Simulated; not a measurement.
A crystal relaxed with r2SCAN in a PAW code has space group P3m1 (No. 156) and a = 3.261 Å, c = 5.129 Å.

```csv
atom,site,x,y,z
Mg,1b,0.3333,0.6667,0.9913
Zn,1c,0.6667,0.3333,0.4974
Xx,1b,0.3333,0.6667,0.3780
Xx,1c,0.6667,0.3333,0.8833
```

With r2SCAN the gap is 2.31 eV and direct, at Γ. With HSE06 the gap is 3.54 eV and direct, at Γ. The PBE gap is direct at Γ: 1.82 eV. Meshes: r2SCAN 12×12×6, HSE06 6×6×4, PBE 12×12×6. r2SCAN's ε∞ is 3.4 along all three axes, to this precision.

Q: Which element is Xx?
A. S
B. Te
C. Se
D. O

A: D. Xx is O: an ordered 4-atom cell of MgZnO₂ on the wurtzite lattice (P3m1). Mg is surrounded by 4 O at 1.96–1.98 Å; Zn is surrounded by 4 O at 1.98 Å; O is surrounded by 3 Zn at 1.98 Å and 1 Mg at 1.98 Å; O is surrounded by 3 Mg at 1.96 Å and 1 Zn at 1.98 Å.

Simulation only: spin-unpolarised, and no claim that this is the phase found in nature.

The meshes of the hybrids are coarse, so their gaps aren't converged to the digits shown.

Run times: 7 timed runs behind this (inputs of 4 atoms) needed 9.5 s to 4.8 min of wall time each (median 60 s), on 2 threads of Arm Neoverse V1. The hosts were shared with other jobs. The program was a development build.
